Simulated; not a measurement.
The elements of this relaxed trial crystal are hidden behind letters.

```
lattice vectors (Å)
   4.0279   -2.3777    0.0000
   4.0279    2.3777    0.0000
  -0.5165    0.0000    5.6906
fractional positions
X 0.4014 0.5986 0.5000
Z 0.1053 0.3654 0.7800
Z 0.6346 0.8947 0.2200
Q 0.3104 0.0320 0.9854
Q 0.9705 0.6749 0.5041
Q 0.6116 0.3271 0.2521
Q 0.3251 0.0295 0.4959
Q 0.6729 0.3884 0.7479
Q 0.9680 0.6896 0.0146
```

Computed with DFT PBE, scalar-relativistic, plane waves, PAW. The final run on the 9-atom cell used 420 eV, a Γ-centred 10×10×8 mesh, 0.10 eV smearing and no spin polarisation.

```
Space group                                : C2 (No. 5)
Conventional cell                          : a = 8.056 Å, b = 4.755 Å, c = 5.714 Å, β = 95.2°
Volume per atom                            : 12.11 Å³
Density                                    : 5.27 g/cm³
Energy over the elements                   : −1.32 eV/atom
Gap on the 10×10×8 mesh of the 9-atom cell : 0 eV (a metal)
```

Energies are uncorrected and count from the elements' standard states at the same level.

Q: X is a d-block element of period 4, Z is a d-block element of period 5 and Q is a p-block element of period 2. Which elements are they?

A: X = Ti, Z = Ru, Q = O, so the formula is TiRu2O6. Density times volume gives a mean mass of 5.27 × 12.11/1.6605 = 38.4 u per atom, and this set has 38.4 u. Ti is surrounded by 4 O at 1.82–1.87 Å, 2 Ru at 2.78 Å, 2 O at 2.85 Å, 2 O at 3.23 Å and 2 Ru at 3.25 Å; Ru is surrounded by 2 O at 1.84 Å, 3 O at 1.97–2.11 Å, 1 O at 2.73 Å, 1 Ti at 2.78 Å and 1 Ti at 3.25 Å; O on its first site is surrounded by 2 Ru at 1.84 Å; 2 more sites not described. Other sets within the hints have nearly the same mass, so mass alone doesn't settle it; this one was computed.

Symmetry constrained the relaxation, so the result can be a saddle point.

Wall-clock times with 9 atoms in the input, where recorded: PBE single point, 60 s; PBE cell relaxation (2 runs), 5 to 19 min each. They ran on 4 threads of Intel Xeon at 2.5 GHz (Skylake/Cascade Lake). Launch command: `dft run input.yaml --threads 4 --pin off --max-ram 8192MiB --backend cpu --events-out ev --progress --plain --runs-dir out`. This isn't a like-for-like benchmark. The hosts were shared, and the program was a development build.
